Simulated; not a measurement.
A relaxed cell of Ta2F is given with its symmetry left out. The cell was found from a structure generator's guess, not taken from experiment.

All numbers below come from DFT PBE+D3(BJ), scalar-relativistic, plane waves, PAW. Cutoff 420 eV, Γ-centred mesh, Gaussian smearing, no spin polarisation.

```xyz
3
Lattice="-2.1142 2.1142 2.7484 2.1142 -2.1142 2.7484 2.1142 2.1142 -2.7484" Properties=species:S:1:pos:R:3 pbc="T T T"
Ta    0.0000    2.1142    0.0000
Ta    2.1142    0.0000    0.0000
F     0.0000    0.0000    0.0000
```

Energies over the elements count from the elements' standard structures at the same level (F₂ as a molecule), with no fitted energy shifts.

Task: What space group does it have?

Result: I4/mmm (No. 139). Conventional cell: a = 4.228 Å, c = 5.497 Å. Ta is surrounded by 2 F at 2.11 Å, 2 Ta at 2.75 Å and 4 Ta at 2.99 Å; around F lie 4 Ta at 2.11 Å.

Task: What is its formation energy per atom?

Result: +0.16 eV/atom. The separate elements lie lower, so it is unstable against them.

Task: Is it a metal?

Result: Yes, bands cross the Fermi level on the 16×16×16 mesh.

The last run used a 16×16×16 mesh for its 3-atom cell and Gaussian smearing of 0.10 eV. Spin–orbit coupling, which can matter for Ta, is left out. An odd number of electrons in the primitive cell allows no gap without spin; a larger cell or a magnetic state could open one. The cell is a metal run without spin; a magnetic state may lie lower. Symmetry constrained the relaxation, so the result can be a saddle point.

Wall times with 3 atoms in the input, where recorded: PBE+D3(BJ) single point, 1.6 s; PBE+D3(BJ) cell relaxation (2 runs), 11 to 74 s each. They ran on one thread of Arm Neoverse V2. Launch command: `dft run input.yaml --threads 1 --pin off --max-ram 2048MiB --backend cpu --events-out ev --progress --plain --runs-dir out`. This isn't a like-for-like benchmark. The hosts were shared, and the program was a development build.
